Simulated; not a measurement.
Crystal: HoTe.

```
CELL_PARAMETERS angstrom
0.00000 3.03600 3.03600
3.03600 0.00000 3.03600
3.03600 3.03600 0.00000
ATOMIC_POSITIONS crystal
Ho 0.50000 0.50000 0.50000
Te 0.00000 0.00000 0.00000
```

The cell comes from a database or a generator and needn't be the stable form of this composition.

Alike in all runs: program unnamed; functional PBEsol; potentials or basis built-in PAW; cutoff 420 eV (not typed: the program's choice for these potentials); k mesh 5 × 5 × 5; occupations gaussian, width 0.05 eV; hubbard terms Ho f U = 4 eV.

Starts and where they ended:

```tsv
start	free energy over the lowest (meV/atom)	net moment (μB)	site or absolute moments (μB)	gap
collinear spin, ferromagnetic start of up to 4 μB	0.0	3.10	Ho +3.12; Te -0.01	none (metal or under the smearing width)
no spin polarisation	2162.1	-	-	none (metal or under the smearing width)
collinear spin, random start of up to 0.43 μB	0.0	-3.10	Ho -3.12; Te +0.01	none (metal or under the smearing width)
```

Allowing spin polarisation gains 2162 meV/atom. A still lower state may exist.

Caveats: the magnetic or orbital state may not be the lowest; spin-orbit coupling is left out, which moves the levels of the heavy elements (some runs); U without spin polarisation on a metal has little footing (some runs).

Run times: 3 timed runs behind this (PBEsol+U single point; inputs of 2 atoms) took 4.9 to 37 s of wall time each, on 2 threads of Arm Neoverse V1. Launch command: `dft run input.yaml --threads 2 --pin off --max-ram 5632MiB --backend cpu --events-out ev --progress --plain --runs-dir out`. The hosts were shared, so the times are rough. The program was a development build.
